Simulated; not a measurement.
B started on a H site and B started on a H site, 6.89 Å apart on the ideal sites in rocksalt LiH, 64 atoms, charge 0

These are results of DFT, PBEsol, PAW, plane waves, not measurements.

Command:

```sh
dft run in.yaml --threads 8 --pin off --max-ram 13300MiB --runs-dir r --events-out ev --progress --plain
```

The input less its lattice and atoms:

```yaml
crystal:
  symmetry: { detect: false }
kpoints:
  mp_grid: { grid: [1, 1, 1], shift: [0.25, 0.25, 0.25] }
hamiltonian:
  xc: pbesol
scf:
  occupations: { method: fermi_dirac, width: 0.01 }
relax:
  f_tol: 0.03
  max_steps: 80
  escape_saddle: false
  adjacent_minimum: "off"
output:
  forces: true
  eigenvalues: true
  populations: true
  write_density: true
  write_potential: true
  elf: true
  volumetric_format: npy
```

Start:

```
H B Li
1.0
     7.95994    0.00000    0.00000
     0.00000    7.95994    0.00000
     0.00000    0.00000    7.95994
H B Li
30 2 32
Direct
  0.24958 0.99700 0.00478
  0.24650 0.00378 0.49796
  0.24984 0.49913 0.00037
  0.75299 0.00449 0.49781
  0.74896 0.50304 0.99908
  0.75199 0.50134 0.49860
  0.99923 0.24887 0.99659
  0.00044 0.24512 0.50029
  0.99699 0.75399 0.99935
  0.00036 0.74783 0.50133
  0.50014 0.25342 0.00066
  0.50374 0.25285 0.50046
  0.49720 0.74930 0.99990
  0.50345 0.75100 0.50388
  0.00094 0.00106 0.25140
  0.00277 0.99968 0.74942
  0.99888 0.49970 0.25096
  0.99845 0.49379 0.74914
  0.50099 0.99907 0.25287
  0.50306 0.99961 0.74813
  0.49593 0.49839 0.24558
  0.49983 0.49469 0.74959
  0.24805 0.24770 0.24546
  0.25324 0.24761 0.74853
  0.24916 0.75342 0.24837
  0.25623 0.75274 0.75126
  0.74720 0.24735 0.24943
  0.74606 0.25044 0.74691
  0.74593 0.75082 0.25395
  0.74907 0.75278 0.74862
  0.25355 0.50103 0.49750
  0.74494 0.99961 0.99976
  0.00043 0.99950 0.99790
  0.99892 0.99794 0.50174
  0.00437 0.49343 0.99763
  0.00436 0.49901 0.49852
  0.50069 0.00256 0.00484
  0.49732 0.99945 0.49763
  0.50239 0.49767 0.99779
  0.50321 0.50146 0.49639
  0.25348 0.25027 0.00218
  0.24697 0.25037 0.49619
  0.24971 0.75087 0.00155
  0.24856 0.74889 0.50065
  0.75199 0.25029 0.00173
  0.75465 0.24761 0.49536
  0.74905 0.74606 0.99743
  0.75207 0.74947 0.49918
  0.25034 0.99891 0.24706
  0.24639 0.00231 0.75046
  0.25050 0.49635 0.25012
  0.25117 0.50121 0.75361
  0.74981 0.00236 0.24673
  0.75187 0.00379 0.74689
  0.75612 0.50141 0.25263
  0.75040 0.50190 0.74618
  0.99797 0.25034 0.24671
  0.99776 0.25578 0.74808
  0.00036 0.74651 0.25189
  0.00327 0.75034 0.75540
  0.50160 0.25109 0.24982
  0.49584 0.25029 0.74677
  0.49836 0.74594 0.24774
  0.49690 0.74970 0.75034
```

Steps:

| step | energy less the first (eV) | largest force component (eV/Å) |
| --- | --- | --- |
| start | 0.000 | 1.491 |
| 1 | -1.233 | 0.425 |
| 2 | -1.349 | 0.142 |
| 3 | -1.395 | 0.158 |
| 4 | -1.449 | 0.093 |
| 5 | -1.496 | 0.192 |
| 6 | -1.698 | 0.574 |
| 7 | -2.206 | 0.966 |
| 8 | -2.657 | 0.587 |
| 9 | -3.152 | 0.790 |
| 10 | -3.885 | 1.169 |
| 11 | -4.542 | 0.491 |
| 12 | -4.812 | 0.377 |
| 13 | -5.080 | 0.704 |
| 14 | -5.471 | 0.934 |
| 15 | -5.638 | 1.759 |
| 16 | -5.885 | 0.261 |
| 17 | -5.964 | 0.114 |
| 18 | -5.984 | 0.332 |
| 19 | -6.006 | 0.213 |
| 20 | -6.023 | 0.104 |
| 21 | -6.048 | 0.265 |
| 22 | -6.062 | 0.332 |
| 23 | -6.095 | 0.269 |
| 24 | -6.174 | 0.507 |
| 25 | -6.265 | 0.586 |
| 26 | -6.372 | 0.171 |
| 27 | -6.384 | 0.117 |
| 28 | -6.399 | 0.042 |
| 29 | -6.402 | 0.069 |
| 30 | -6.403 | 0.032 |
| 31 | -6.403 | 0.010 |

A structure on the way, about -5.88 eV from the start:

```xyz
64
Lattice="7.9599 0.0000 0.0000 0.0000 7.9599 0.0000 0.0000 0.0000 7.9599" Properties=species:S:1:pos:R:3 pbc="T T T"
H     1.8174    0.0859    0.1686
H     2.0686    7.7860    4.1435
H     1.9487    4.0858    7.8868
H     6.0675    7.9035    3.9166
H     5.8857    3.9118    7.8347
H     5.9021    3.8870    3.8524
H     7.9321    2.0226    0.0237
H     0.6116    2.4711    3.8908
H     0.0548    5.9811    7.8580
H     0.0044    6.0151    3.8775
H     3.6518    2.2233    0.3763
H     4.2173    1.6301    4.3593
H     4.4953    6.4845    7.7915
H     4.0204    5.9443    3.9984
H     7.9248    0.0872    2.0109
H     0.1256    0.0274    5.8610
H     7.6797    4.1730    1.7264
H     0.0654    3.9049    5.9293
H     3.7235    0.2223    2.2486
H     4.4503    7.8480    6.3861
H     3.9543    4.1970    1.8696
H     4.0166    3.9450    5.9992
H     1.8651    2.5208    2.3658
H     2.1782    1.7649    6.2016
H     2.0287    6.1056    1.8791
H     2.0743    5.9324    5.9794
H     5.9514    2.0218    2.0385
H     6.1582    1.9410    5.8746
H     5.9206    6.0321    1.9532
H     6.1649    5.6756    5.7029
B     1.6811    3.0873    3.5051
B     5.0380    7.6017    7.5061
Li    7.8114    0.0048    7.9279
Li    0.0663    7.8405    3.9228
Li    7.9251    3.9770    7.8612
Li    7.8153    4.1897    3.7752
Li    3.5094    0.5268    0.5675
Li    4.0822    7.8098    3.9442
Li    3.9329    3.9199    7.9395
Li    3.8770    3.9478    4.0276
Li    1.8512    2.0930    7.9177
Li    2.5139    1.5253    4.5218
Li    1.8935    6.0629    7.8986
Li    1.9979    5.8326    3.9485
Li    5.9150    1.8770    0.0708
Li    5.8977    1.9233    3.9755
Li    6.1880    5.8228    7.7662
Li    5.9660    5.9273    3.8751
Li    1.8481    7.9332    2.1769
Li    1.9516    7.8252    6.1442
Li    1.9264    4.2887    1.7809
Li    2.0160    3.8601    5.8115
Li    5.8538    0.0292    1.8404
Li    6.2534    7.8465    5.7704
Li    5.8704    4.0311    1.8959
Li    6.0234    3.8654    5.8696
Li    7.8883    2.2358    1.9580
Li    0.1120    2.0103    5.9413
Li    7.8553    6.0196    1.8877
Li    0.0450    5.8542    5.8785
Li    3.7833    2.2134    2.3134
Li    4.1978    1.8098    6.2617
Li    4.0263    6.1184    1.9144
Li    4.2452    5.8867    5.9199
```

End:

```xyz
64
Lattice="7.9599 0.0000 0.0000 0.0000 7.9599 0.0000 0.0000 0.0000 7.9599" Properties=species:S:1:pos:R:3 pbc="T T T"
H     1.8516    0.1043    0.2147
H     2.0967    7.8192    4.1946
H     2.0274    4.1429    0.0110
H     6.1353    0.0349    3.9910
H     5.8812    3.9981    7.8491
H     5.9904    3.8889    3.8693
H     7.8548    1.9797    0.0269
H     0.7488    2.0813    3.6755
H     7.9584    6.0658    7.8979
H     0.0982    5.9662    3.9180
H     3.8573    2.1853    0.2833
H     4.1776    1.8649    4.2633
H     4.0736    6.7164    7.6548
H     3.9722    5.8624    4.0069
H     7.8672    7.9535    1.9936
H     0.1377    0.0772    5.9580
H     7.5891    4.3504    1.7945
H     0.1249    3.8884    5.9770
H     3.9536    0.0649    2.2379
H     5.1614    6.8912    6.0840
H     4.0311    4.1944    1.8905
H     3.9513    3.9096    5.9900
H     0.9231    3.1696    2.1050
H     2.0573    1.9613    6.2180
H     2.0697    6.1054    1.9780
H     1.9859    5.8749    5.9735
H     5.9020    1.9589    2.0102
H     6.1867    2.0388    5.8704
H     5.8808    6.0924    1.9971
H     6.3427    5.5968    5.7745
B     1.6386    2.5400    2.8642
B     4.5320    7.6064    6.8436
Li    0.0368    0.0127    0.0022
Li    0.1246    7.8772    3.9941
Li    7.8528    4.0715    0.0169
Li    0.0482    4.0299    3.6862
Li    3.6447    0.4245    0.4822
Li    4.1319    7.8439    4.2490
Li    3.9970    3.9153    0.0027
Li    3.8827    3.8380    3.9727
Li    1.8765    2.1396    0.2690
Li    2.4169    1.6522    4.4623
Li    1.9095    6.0921    0.0141
Li    2.0050    6.0044    3.9821
Li    5.8304    1.8903    7.9526
Li    5.9076    2.0047    3.9826
Li    6.0221    6.0160    7.6656
Li    6.0638    5.8606    3.9972
Li    1.9381    0.1509    2.2362
Li    2.1432    7.9056    6.2162
Li    2.2239    4.3012    1.8596
Li    1.9812    3.8951    6.0636
Li    5.8875    7.9488    2.0839
Li    6.2936    0.2316    5.8395
Li    5.8754    4.0858    1.9150
Li    6.0781    3.8831    5.8949
Li    7.7320    1.8430    1.8468
Li    0.1343    2.0418    6.1240
Li    7.8562    6.0720    1.9232
Li    0.1043    5.8640    5.9032
Li    3.8466    2.0922    2.2577
Li    4.0846    1.8544    6.2377
Li    4.0342    6.1018    2.1442
Li    3.8353    5.7396    5.8267
```

The run converged.

Time: 32 s of wall time on 8 threads of an EPYC 9R45 processor, on a host shared with other runs; peak host memory 0.82 GiB.

**Question.** How much energy did the relaxation gain, and which atom moved most?

**Answer.** 6.40 eV in 31 steps, from a start with small random displacements; atom 31 (B) moved 1.86 Å, the median atom 0.22 Å (drift of the whole cell removed).

The one k point has no symmetry partners, which can distort the end along one axis.
